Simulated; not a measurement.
Structures of Na2F3: which is lowest?

Plane-wave DFT with scalar-relativistic PAW potentials, cutoff 420 eV, Γ-centred meshes chosen by cell and gap, Gaussian smearing with energies taken to zero width. Every cell was relaxed (cell and atoms) in a run of its own, within the symmetry of its start. Functional: PBE.

Relaxed structures (starts from databases or built by putting these elements on another compound's sites):
A. P-3m1, 5 atoms in the computed cell, a = 3.998 Å, c = 4.885 Å; sites (symmetry × multiplicity) Na 3m. × 2, F -3m. × 1 + 3m. × 2; start: built
B. R32, 5 atoms in the computed cell, a = 6.013 Å, c = 7.257 Å; sites (symmetry × multiplicity) Na 3. × 6, F .2 × 9; start: built
C. R-3c, 10 atoms in the computed cell, a = 6.064 Å, c = 14.104 Å; sites (symmetry × multiplicity) Na 3. × 12, F .2 × 18; start: built

Problem. Rank them by energy. Could pressure change the order?

Solution.
| structure | group | E − E(lowest) (meV/atom) | V (Å³/atom) | gap on mesh (eV) |
| --- | --- | --- | --- | --- |
| B | R32 | 0.0 | 15.15 | 0.00 |
| A | P-3m1 | 38 | 13.52 | 0.00 |
| C | R-3c | 56 | 14.97 | 0.00 |

B is lowest, 38 meV/atom under A. A is denser by 1.62 Å³/atom, so pressure favours it: ΔE/ΔV, with ΔE in eV and 1 eV/Å³ = 160.2 GPa, gives about 3.8 GPa for equal enthalpy if both cells were rigid, a rough figure since the two compress differently. Other structures may lie lower than all of these, and vibrations aren't counted.

Magnetic cells started from one order each; another order can shift an energy by tens of meV per atom.

Timing: 3 timed runs behind this (PBE cell relaxation; inputs of 5 to 10 atoms) took 22 s to 20 min of wall time each, on one thread of AMD EPYC 9R45 (Zen 5). Launch command: `dft run input.yaml --threads 1 --pin off --max-ram 2560MiB --backend cpu --events-out ev --progress --plain --runs-dir out`. The hosts were shared, so the times are rough. The program was a development build.
